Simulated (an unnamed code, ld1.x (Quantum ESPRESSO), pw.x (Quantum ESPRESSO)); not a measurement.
## oxygen (O) (fcc): variants of one PAW potential in the solid

ld1.x (Quantum ESPRESSO) 7.5 input, shortened:

```
&input
   title='O', zed=8., rel=1, dft='PBESOL', iswitch=3,
   config='[He] 2s1 2p5 3d-2'
 /
 &inputp
   pseudotype=3, lpaw=.true., tm=.true., lloc=-2, rcloc=1.70,
   nlcc=.false.,
   which_augfun='PSQ', rmatch_augfun_nc=.true.
 /
5
2S  1  0   1.00   0.00  0.75  0.95  0.0
2S  1  0   0.00   0.20  0.75  0.95  0.0
2P  2  1   5.00   0.00  1.35  1.85  0.0
2P  2  1   0.00   0.20  1.35  1.85  0.0
3D  3  2  -2.00   0.10  1.80  2.05  0.0
 &test
   configts(1)='2s1 2p5'
 /
```

Crystal test: fcc O in pw.x 7.5, no spin, 18³ k-points, Fermi–Dirac smearing 0.01 Ry, cutoffs set for each file from its atomic test. The reference is all-electron LAPW (unnamed code) with the same functional, mesh and smearing; V0 and B0 come from Birch–Murnaghan fits to the pressures at five volumes. Errors are pseudo minus all-electron; Δ is the rms difference of the E(V) curves that follow from these fits, minima aligned, over ±6 % about the mean V0. Mesh and smearing are coarse, so the numbers serve the comparison and aren't converged zero-temperature values; the lattice is a test structure that the element need not adopt. Spin polarisation is left out.

All-electron: a0 = 3.112 Å (V0 = 7.53 Å³/atom), B0 = 168.2 GPa.

2 further variants are left out: they gave no file fit for a test, a broken result, the same result as the base, or pressures whose basis-set error rivals the error shown.

| change | cutoffs (Ry) | pw.x | a0 (Å) | a0 error (%) | B0 error (%) | Δ (meV/atom) | mean pressure error (GPa) |
| --- | --- | --- | --- | --- | --- | --- | --- |
| base | 45/660 | converged | 3.115 | +0.11 | -0.1 | 0.9 | +0.57 |
| all radii scaled by about 0.92 (s 0.86, p 1.70, d 1.88 bohr, rcut 0.68/1.24/1.64); local potential all-electron potential smoothed inside 1.56 bohr (lloc = -2) | 50/800 | failed (cdiaghg: S matrix not positive definite) | – | – | – | – | – |
| all radii scaled by about 1.25 (s 1.18, p 2.30, d 2.56 bohr, rcut 0.94/1.68/2.24); local potential all-electron potential smoothed inside 2.12 bohr (lloc = -2) | 45/440 | converged | 3.123 | +0.36 | +0.0 | 3.1 | +1.93 |
| all radii scaled by about 1.33 (s 1.26, p 2.46, d 2.74 bohr, rcut 1.00/1.80/2.40); local potential all-electron potential smoothed inside 2.26 bohr (lloc = -2) | 40/400 | converged | 3.129 | +0.55 | +9.9 | 5.3 | +3.59 |

Cost: 4 of the runs behind this needed 1.2 to 3.6 s of wall time each, on one thread of Arm Neoverse V1. The hosts were shared, so the times are rough.
